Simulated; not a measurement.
Input

```yaml
crystal:
  lattice:
    - [3.0276958252, 0.0, 0.0]
    - [0.0, 3.0276958252, 0.0]
    - [0.0, 0.0, 3.0276958252]
  atoms:
    - { symbol: Mn, position: [0.0, 0.0, 0.0], spin: 3.148 }
    - { symbol: Mn, position: [0.5, 0.5, 0.5], spin: -3.148 }
hamiltonian:
  xc: rpbe
  pseudopotentials:
    kind: paw
    paw:
      Mn: "pseudopotentials/Mn.paw"
basis:
  ecutwfc: 420
  fft_grid_basis: typed
kpoints:
  mp_grid: { grid: [17, 17, 17], shift: [0, 0, 0] }
magnetization:
  spin_polarized: true
scf:
  occupations: { method: fermi_dirac, width: 0.05 }
```

Terminal output

```
Engine: dft, aarch64-unknown-linux-gnu
Pseudopotentials: kind: paw
Pseudopotential: Mn, paw, valence charge 15, recommended cutoff 420 eV (normal) 
Functional definition: RPBE
  parameter kappa = 0.804
  parameter beta = 0.06672455060314922
  exchange = rpbe_x(kappa = kappa, mu = beta*pi^2/3)
  correlation = pbe_c(beta = beta)
Crystal: 2 atoms, lattice volume = 27.755 Å³
Basis set: ecut = 420 eV, 515 PW (Γ)
Bands: 23, of which v1, the nominal top of the filled ones, is band 15 counted from 1 (14 counted from 0)
Symmetry: 48 space group operations
Space group: Pm-3m (ITA 221), of the structure as read, at distance tolerance 3.0e-5 Å
Magnetic group: BNS 221.97 (UNI 1599), of the structure as read, at distance tolerance 3.0e-5 Å
k-points: 165 of 4913
Non-local potential: Mn, projectors of the file, l = 0: 3, l = 1: 2, l = 2: 3, l = 3: 1
PAW form: soft (Blöchl's): semilocal exchange-correlation on the pseudo side does not see the compensation charge
PAW frozen core: Mn, regenerated for the run's functional, and the local potential with it (the file was generated under x = pbe(κ = 0.804, μ = 0.2195149727645171), c = pbe(β = 0.06672455060314922))
PAW one-centre angular grid: Mn, 590 points (default); XC on 64 Gauss nodes
Initial density: superposition of atomic densities (chi_scale 0.1, normalization cell)
Starting moments: Σ|m| = 6.296 μB on 2 of 2 sites
Starting magnetic order: antiferromagnet; a translation exchanges its spin sublattices: spin-degenerate at every k-point
Initial wavefunctions: pseudopotential atomic-orbital guess
Functional: x = rpbe, c = pbe(β = 0.06672455060314922)
SCF iter   1: F=—  HF=-7806.830515 eV  |F-HF|=—  |Δ(HF+E_count)|=         —  Δρ=4.60e-2 (↑4.60e-2 ↓4.60e-2)  dr2=1.69e0  dr2_m=7.02e-2  M=0.000 μB ∫|m|=5.758 μB  β_m=0.30  ethr=3.10e-3  ⟨swp⟩=4.0  Hψ=13569  notcnv=0
Mixer restart at iter 1: flushing history
SCF iter   2: F=—  HF=-7806.119817 eV  |F-HF|=—  |Δ(HF+E_count)|=   7.11e-1  Δρ=2.49e-2 (↑2.49e-2 ↓2.49e-2)  dr2=1.71e-1  dr2_m=1.17e-1  M=0.000 μB ∫|m|=6.339 μB  β_m=0.32  ethr=3.10e-3  ⟨swp⟩=2.9  Hψ=6785  notcnv=0  defer=191
SCF iter   3: F=—  HF=-7806.233244 eV  |F-HF|=—  |Δ(HF+E_count)|=   1.13e-1  Δρ=2.98e-2 (↑2.98e-2 ↓2.98e-2)  dr2=3.46e-2  dr2_m=2.03e-1  M=0.000 μB ∫|m|=6.589 μB  β_m=0.40  ethr=5.71e-4  ⟨swp⟩=2.0  Hψ=5736  notcnv=0  defer=191
SCF iter   4: F=—  HF=-7806.470787 eV  |F-HF|=—  |Δ(HF+E_count)|=   2.38e-1  Δρ=1.57e-2 (↑1.57e-2 ↓1.57e-2)  dr2=6.41e-3  dr2_m=5.89e-2  M=0.000 μB ∫|m|=6.580 μB  β_m=0.48  ethr=1.15e-4  ⟨swp⟩=3.2  Hψ=8286  notcnv=0  defer=185
SCF iter   5: F=—  HF=-7806.598023 eV  |F-HF|=—  |Δ(HF+E_count)|=   1.27e-1  Δρ=3.40e-3 (↑3.40e-3 ↓3.40e-3)  dr2=5.68e-4  dr2_m=2.41e-3  M=0.000 μB ∫|m|=6.602 μB  β_m=0.68  ethr=2.14e-5  ⟨swp⟩=2.8  Hψ=7413  notcnv=0  defer=185
SCF iter   6: F=—  HF=-7806.644500 eV  |F-HF|=—  |Δ(HF+E_count)|=   4.65e-2  Δρ=2.72e-3 (↑2.72e-3 ↓2.72e-3)  dr2=8.92e-5  dr2_m=1.80e-3  M=0.000 μB ∫|m|=6.630 μB  β_m=0.84  ethr=1.89e-6  ⟨swp⟩=2.1  Hψ=7652  notcnv=0  defer=183
SCF iter   7: F=—  HF=-7806.645660 eV  |F-HF|=—  |Δ(HF+E_count)|=   1.16e-3  Δρ=7.77e-4 (↑7.77e-4 ↓7.77e-4)  dr2=1.10e-4  dr2_m=1.15e-4  M=0.000 μB ∫|m|=6.621 μB  β_m=0.92  ethr=2.97e-7  ⟨swp⟩=2.1  Hψ=6294  notcnv=0  defer=177
SCF iter   8: F=—  HF=-7806.645762 eV  |F-HF|=—  |Δ(HF+E_count)|=   1.02e-4  Δρ=1.12e-4 (↑1.12e-4 ↓1.12e-4)  dr2=5.53e-6  dr2_m=1.50e-6  M=0.000 μB ∫|m|=6.617 μB  β_m=0.90  ethr=2.97e-7  ⟨swp⟩=2.0  Hψ=6257  notcnv=0  defer=177
SCF iter   9: F=—  HF=-7806.645767 eV  |F-HF|=—  |Δ(HF+E_count)|=   5.81e-6  Δρ=5.17e-5 (↑5.17e-5 ↓5.17e-5)  dr2=1.77e-6  dr2_m=1.46e-7  M=0.000 μB ∫|m|=6.616 μB  β_m=0.95  ethr=1.84e-8  ⟨swp⟩=2.0  Hψ=6321  notcnv=0  defer=177
SCF iter  10: F=—  HF=-7806.645767 eV  |F-HF|=—  |Δ(HF+E_count)|=   1.10e-8  Δρ=3.44e-5 (↑3.44e-5 ↓3.44e-5)  dr2=9.89e-7  dr2_m=7.75e-9  M=0.000 μB ∫|m|=6.617 μB  β_m=0.97  ethr=5.91e-9  ⟨swp⟩=1.0  Hψ=3795  notcnv=0  defer=177
SCF iter  11: F=-7806.645767 eV  HF=-7806.645767 eV  |F-HF|=1.79e-8  |Δ(HF+E_count)|=   3.32e-7  Δρ=5.33e-6 (↑5.33e-6 ↓5.33e-6)  dr2=2.40e-8  dr2_m=2.35e-10  M=0.000 μB ∫|m|=6.617 μB  ethr=3.33e-10  ⟨swp⟩=1.5  Hψ=9621  notcnv=0
SCF 1 converged in 11 iterations: F = -7806.645767 eV  dr2 = 2.40e-8
Initial density: read from a saved state, or passed on in memory by an earlier SCF of this step, an earlier step, the calling program or the single point that the run made first
Starting moments: Σ|m| = 6.296 μB on 2 of 2 sites; this step starts from the density that it was given
Initial wavefunctions: those read from a saved state, or passed on in memory by an earlier step or the calling program
the translation (0.5, 0.5, 0.5) carries every atom to within crystal.symmetry.tolerance of an atom of its element with the starting moment reversed, but both spin channels are solved: the run starts from a saved state that isn't shown to keep it, or this solve from the single point that its walk made first
iter 1 solved again at ethr=8.03e-11 eV; its pass at ethr=3.33e-6 eV (dr2=2.41e-8 eV) is discarded
SCF iter   1: F=—  HF=-7806.645767 eV  |F-HF|=—  |Δ(HF+E_count)|=         —  Δρ=5.34e-6 (↑5.34e-6 ↓5.34e-6)  dr2=2.41e-8  dr2_m=2.33e-10  M=0.000 μB ∫|m|=6.617 μB  ethr=8.03e-11  ⟨swp⟩=1.0  Hψ=37644  notcnv=0
SCF iter   2: F=—  HF=-7807.695916 eV  |F-HF|=—  |Δ(HF+E_count)|=    1.05e0  Δρ=1.50e-1 (↑1.50e-1 ↓1.28e-1)  dr2=2.27e1  dr2_m=1.51e-1  M=2.029 μB ∫|m|=4.777 μB  ethr=3.33e-6  ⟨swp⟩=1.1  Hψ=42969  notcnv=0
SCF iter   3: F=—  HF=-7806.592068 eV  |F-HF|=—  |Δ(HF+E_count)|=    1.10e0  Δρ=1.96e-2 (↑1.23e-2 ↓1.96e-2)  dr2=3.53e-1  dr2_m=3.45e-3  M=2.004 μB ∫|m|=5.282 μB  ethr=3.92e-6  ⟨swp⟩=1.4  Hψ=31195  notcnv=0
an SCF towards the filling of the open d shells in which the orbitals that avoid the neighbouring atoms hold both spins ahead of the others, with the run's symmetry operations kept and the antiferromagnet's anti-translation given up, reached no lower state that the run goes on to. This is no proof of a minimum
SCF converged after 11 iterations
Magnetization: 0.0000 μB (15.0000 up, 15.0000 down)
Absolute magnetization: 6.6173 μB (∫|ρ↑−ρ↓|, with the PAW one-centre terms)
Spin contamination: 2.8524 ħ² per cell (⟨S²⟩ above its minimum at these occupations)
Per-site moments (μB) at R_I (Å): [(3.139756352242995, 1.0816003685665567), (-3.139756352242995, 1.0816003685665567)]
Free energy (F): -7806.645767 eV
Harris-Foulkes:  -7806.645767 eV  (|F-HF|=1.79e-8)
Internal energy: -7806.621117 eV  (E = F + TS)
E sigma→0 (E₀):  -7806.633442 eV
Entropy (-TS):   -0.024650 eV (-12.325 meV/atom)
Fermi energy:    15.988292 eV
--- Per-component energies (eV) ---
  E_band       = -457.593071
  E_kinetic    = 602.604449
  E_local      = -3667.547444  (includes V_loc(G=0)·N_el)
  E_nonlocal   = 485.628896
  E_hartree    = 1504.215110
  E_xc         = -226.260179
  E_vxc        = -288.955841  (∫ρ·V_xc dr)
  E_paw        = -2610.839358  (= ΣΔE_a)
  E_vpaw       = -597.765527  (= ΣTr[D̂ρ^β])
  E_aug_tail   = -0.000019  (compensation charges beyond the density's cutoff)
  E_ewald      = -3894.323197
  E_core_change = -0.099375  (= ΣΔE_core)
  E_smearing   = -0.024650  (= −TS)
  E_closure    = 0.000000  (closes the sum)
  Σ components = -7806.645767   (vs F -7806.645767, Δ=0.00e0)
```

The run behind this (2 atoms in its input) took 18 s of wall time on 2 threads of Arm Neoverse V2. The host was shared, so the time is rough. The program was a development build.
